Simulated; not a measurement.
All numbers below come from an electronic-structure code, DFT PBE, scalar-relativistic, plane waves, PAW. All cells share a 420 eV cutoff and Γ-centred k meshes spaced at most about 0.3 Å⁻¹ (2π included). No spin polarisation.

These are static total energies at zero pressure.

Two forms of Be₂ZnO₃ were relaxed alike.

A.

```cif
data_structure
_symmetry_space_group_name_H-M 'Cmc2_1'
_symmetry_Int_Tables_number 36
_cell_length_a 8.7202
_cell_length_b 5.0118
_cell_length_c 4.6336
_cell_angle_alpha 90.000
_cell_angle_beta 90.000
_cell_angle_gamma 90.000
_cell_volume 202.51
loop_
_atom_site_label
_atom_site_type_symbol
_atom_site_symmetry_multiplicity
_atom_site_Wyckoff_symbol
_atom_site_fract_x
_atom_site_fract_y
_atom_site_fract_z
_atom_site_occupancy
Be1 Be 8 b 0.67381 0.16008 0.50494 1
Zn1 Zn 4 a 0.00000 0.82000 0.99559 1
O1 O 8 b 0.69216 0.14359 0.86468 1
O2 O 4 a 0.00000 0.21614 0.92947 1
```

B.

```cif
data_structure
_symmetry_space_group_name_H-M 'Imm2'
_symmetry_Int_Tables_number 44
_cell_length_a 2.8386
_cell_length_b 8.6484
_cell_length_c 4.1351
_cell_angle_alpha 90.000
_cell_angle_beta 90.000
_cell_angle_gamma 90.000
_cell_volume 101.52
loop_
_atom_site_label
_atom_site_type_symbol
_atom_site_symmetry_multiplicity
_atom_site_Wyckoff_symbol
_atom_site_fract_x
_atom_site_fract_y
_atom_site_fract_z
_atom_site_occupancy
Be1 Be 4 d 0.00000 0.32845 0.00334 1
Zn1 Zn 2 a 0.00000 0.00000 0.00776 1
O1 O 4 d 0.00000 0.18898 0.27968 1
O2 O 2 b 0.50000 0.00000 0.67619 1
```

Question: Which form is favoured at zero pressure, and by what margin per atom?

Answer: A is lower, by 34 meV/atom. A has Be and Zn ordered on wurtzite sites, space group Cmc2_1 (No. 36), 8.4 Å³/atom and a gap of 3.75 eV on its mesh; B has Be and Zn ordered on zinc blende sites, space group Imm2 (No. 44), 8.5 Å³/atom and a gap of 3.19 eV. Counting O atoms around Be and Zn (those within 1.25 times the shortest such distance or 1.15 times the sum of covalent radii, 1.27 where that leaves under three), A and B both have Be 4, Zn 4. Both come from invented guesses.

Kohn–Sham gaps at this level usually fall short of measured ones. Cells relaxed within their symmetry can be saddle points.
